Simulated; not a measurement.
Set up this calculation, as the native input.

| Item | Value |
| --- | --- |
| Task | projected density of states |
| Functional | PBE |
| Potentials or basis | all-electron LAPW, scalar-relativistic |
| Cutoff | 379 eV (chosen from the basis error) |
| Basis error allowed | 0.002 eV/atom |
| k mesh | 10 × 10 × 10 |
| Occupations | fermi-dirac, width 0.05 eV |
| Spin | no spin polarisation |

Crystal: CuO.

```
Cu O
1.0
     0.00000    2.32725    2.32725
     2.32725    0.00000    2.32725
     2.32725    2.32725    0.00000
Cu O
1 1
Direct
  0.00000 0.00000 0.00000
  0.25000 0.25000 0.25000
```

Measurements of this composition are mostly on another form, of space group No. 15.

The input as run:

input.yaml

```yaml
crystal:
  lattice:
    - [0.0, 2.32725273, 2.32725273]
    - [2.32725273, 0.0, 2.32725273]
    - [2.32725273, 2.32725273, 0.0]
  atoms:
    - { symbol: Cu, position: [0.0, 0.0, 0.0] }
    - { symbol: O, position: [0.25, 0.25, 0.25] }
kpoints:
  mp_grid: { grid: [10, 10, 10] }
  band_path:
    path:
      - [0.0, 0.0, 0.0]
      - [0.5, 0.0, 0.5]
      - [0.5, 0.25, 0.75]
      - [0.375, 0.375, 0.75]
      - [0.0, 0.0, 0.0]
      - [0.5, 0.5, 0.5]
      - [0.625, 0.25, 0.625]
      - [0.5, 0.25, 0.75]
    npoints: 12
scf:
  occupations: { method: fermi_dirac, width: 0.05 }
hamiltonian:
  xc: pbe
  pseudopotentials: { kind: all_electron, lapw: { basis_error: 0.002 } }
output:
  forces: true
  stress: true
  eigenvalues: true
  fatbands: true
  dos: { projected: true, de: 0.1, e_range: [-14, 8] }
  populations: true
```

Potentials or basis: all-electron LAPW, scalar-relativistic.

Command:

```sh
$ dft run input.yaml --threads 1 --pin off --max-ram 3072MiB --backend cpu --events-out ev --progress --plain --runs-dir out
```

Results of the run:

```yaml
Pressure: -9.5 GPa
Band_gap_along_the_path: none (metal or under the smearing width)
Loewdin_charges: Cu +1.09; O -0.94 e
```

Caveat: an odd number of electrons without spin polarisation forces a metal; a magnetic or distorted state may lie lower; the run has no spin polarisation; semilocal functionals often make such compounds metallic where correlation or magnetic order opens a gap, which also shifts bond lengths.

It took 48 s on 1 thread of AMD EPYC (Zen 3) (shared host), peak memory 0.31 GiB.
